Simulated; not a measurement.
Computed with an electronic-structure code, DFT PBE+D3(BJ), scalar-relativistic, plane waves, PAW. All cells share a 420 eV cutoff and Γ-centred k meshes spaced at most about 0.3 Å⁻¹ (about 0.25 or finer for metals, 2π included). No spin polarisation in the final relaxations.

These are static total energies at zero pressure.

Compare these two cells of PH₂Br, each relaxed at this level.

1.

```yaml
crystal:
  lattice:
    - [4.84951, 0.00000, 0.00000]
    - [-2.42475, 4.19979, 0.00000]
    - [0.00000, 0.00000, 5.42903]
  atoms:
    - { symbol: H, position: [0.33333, 0.66667, 0.31967] }
    - { symbol: H, position: [0.66667, 0.33333, 0.81967] }
    - { symbol: H, position: [0.33333, 0.66667, 0.18033] }
    - { symbol: H, position: [0.66667, 0.33333, 0.68033] }
    - { symbol: P, position: [0.00000, 0.00000, 0.25000] }
    - { symbol: P, position: [0.00000, 0.00000, 0.75000] }
    - { symbol: Br, position: [0.33333, 0.66667, 0.75000] }
    - { symbol: Br, position: [0.66667, 0.33333, 0.25000] }
```

2.

```yaml
crystal:
  lattice:
    - [2.67677, 0.00000, 0.00000]
    - [0.00000, 2.67677, 0.00000]
    - [0.00000, 0.00000, 7.20303]
  atoms:
    - { symbol: H, position: [0.50000, 0.50000, 0.37461] }
    - { symbol: H, position: [0.50000, 0.50000, 0.62539] }
    - { symbol: P, position: [0.00000, 0.00000, 0.50000] }
    - { symbol: Br, position: [0.00000, 0.00000, 0.00000] }
```

Question: Which is lower in energy, and by how much?

Answer: Cell 1 is lower, by 0.36 eV/atom. Cell 1 has space group P6_3/mmc (No. 194), 13.8 Å³/atom and no gap on its mesh; cell 2 has space group P4/mmm (No. 123), 12.9 Å³/atom and no gap. The shortest distance is 0.76 Å (H–H) in cell 1 and 1.81 Å (H–H) in cell 2. Cell 1 holds H–H pairs as short as in free H₂ molecules (shortest 0.76 Å); in cell 2 the shortest H–H distance is 1.81 Å. The lower one is the more open, so pressure narrows the difference. Even the lower one lies +0.47 eV/atom against the reference forms of the elements (uncorrected), so neither is stable at this level. In cell 1, around H lie 1 H at 0.76 Å, 1 Br at 2.34 Å, 3 Br at 2.83 Å and 3 P at 2.83 Å; P has 2 P at 2.71 Å, 3 Br at 2.80 Å and 6 H at 2.83 Å; Br is surrounded by 2 H at 2.34 Å and 3 P at 2.80 Å. In cell 2, H is surrounded by 1 H at 1.81 Å and 4 P at 2.10 Å; P has 8 H at 2.10 Å and 4 P at 2.68 Å; Br has 4 Br at 2.68 Å. Both come from invented guesses. A third cell relaxed alike, in P4/mmm, lies 26 meV/atom below the lower of the two.

With hydrogen, zero-point motion can shift such differences by 10 meV/atom or more. A magnetic state wasn't ruled out in cells without spin, among them P6_3/mmc. Cells relaxed within their symmetry can be saddle points.

Cost: 3 of the runs behind this (PBE+D3(BJ) cell relaxation; inputs of 4 to 8 atoms) took 56 to 68 s of wall time each, on one thread of Arm Neoverse V2. Launch command: `dft run input.yaml --threads 1 --pin off --max-ram 2560MiB --backend cpu --events-out ev --progress --plain --runs-dir out`. The hosts were shared, so the times are rough. The program was a development build.
